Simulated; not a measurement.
A generator proposed this cell of Si₄C.

```cif
data_structure
_symmetry_space_group_name_H-M 'P 1'
_symmetry_Int_Tables_number 1
_cell_length_a 4.3129
_cell_length_b 4.3129
_cell_length_c 4.3129
_cell_angle_alpha 75.400
_cell_angle_beta 75.400
_cell_angle_gamma 75.400
_cell_volume 73.59
loop_
_atom_site_label
_atom_site_type_symbol
_atom_site_fract_x
_atom_site_fract_y
_atom_site_fract_z
_atom_site_occupancy
Si1 Si 0.50000 0.50000 0.50000 1
Si2 Si 0.00000 0.00000 0.50000 1
Si3 Si 0.50000 0.00000 0.00000 1
Si4 Si 0.00000 0.50000 0.00000 1
C1 C 0.00000 0.00000 0.00000 1
```

All numbers below come from an electronic-structure code, DFT PBE, scalar-relativistic, plane waves, PAW. Plane waves to 420 eV, a k mesh through Γ of 6×6×6 on the computed 5-atom cell and Gaussian smearing (0.10 eV); no spin polarisation.

Energies over the elements count from the elements' standard structures at the same level, with no fitted energy shifts.

Question: How far from equilibrium is it?

Answer: The pressure is -8.2 GPa (the mean over three directions, positive in compression), the largest force is 0.00 eV/Å (symmetry fixes the atoms), and the energy is +0.94 eV/atom against the elements. The shortest distance is 2.16 Å.

Question: How much does it gain on relaxing, and where does it end?

Answer: Relaxing gains under 0.1 eV/atom (the start's value is from the coarse mesh, so the gain is rough) in 10 ionic steps and ends at +0.87 eV/atom on the finer mesh. The symmetry stays R-3m (No. 166). The volume per atom shrinks by 10.7 %, from 14.7 to 13.1 Å³. The shortest distance goes from 2.16 Å (Si–C) to 2.05 Å (Si–C). The ratio c/a of the conventional cell changes by a factor of 0.90. Conventional cell: a = 5.266 Å, c = 8.208 Å. Si on a site of symmetry -3m is surrounded by 6 Si at 2.63 Å; Si on a site of symmetry 2/m is surrounded by 2 C at 2.05 Å and 6 Si at 2.63 Å; C is surrounded by 6 Si at 2.05 Å.

The last run used a 12×12×12 mesh for its 5-atom cell and Gaussian smearing of 0.10 eV. The reference form of C is held partly by dispersion forces, which this level lacks. The relaxation can't lower the symmetry of the start. A structure relaxed within its symmetry needn't be a true minimum. Another cell of Si4C relaxed alike, in I4/mmm, lies 223 meV/atom lower, so this cell isn't the stable form at this level.

Wall-clock times with 5 atoms in the input, where recorded: PBE single point (3 runs), 3.9 to 16 s each; PBE cell relaxation (3 runs), 26 to 75 s each. They ran on one thread of AMD EPYC (Zen 3). Launch command: `dft run input.yaml --threads 1 --pin off --max-ram 2560MiB --backend cpu --events-out ev --progress --plain --runs-dir out`. Each time covers all that its run computed. The hosts were shared, so the times are rough. The program was a development build.
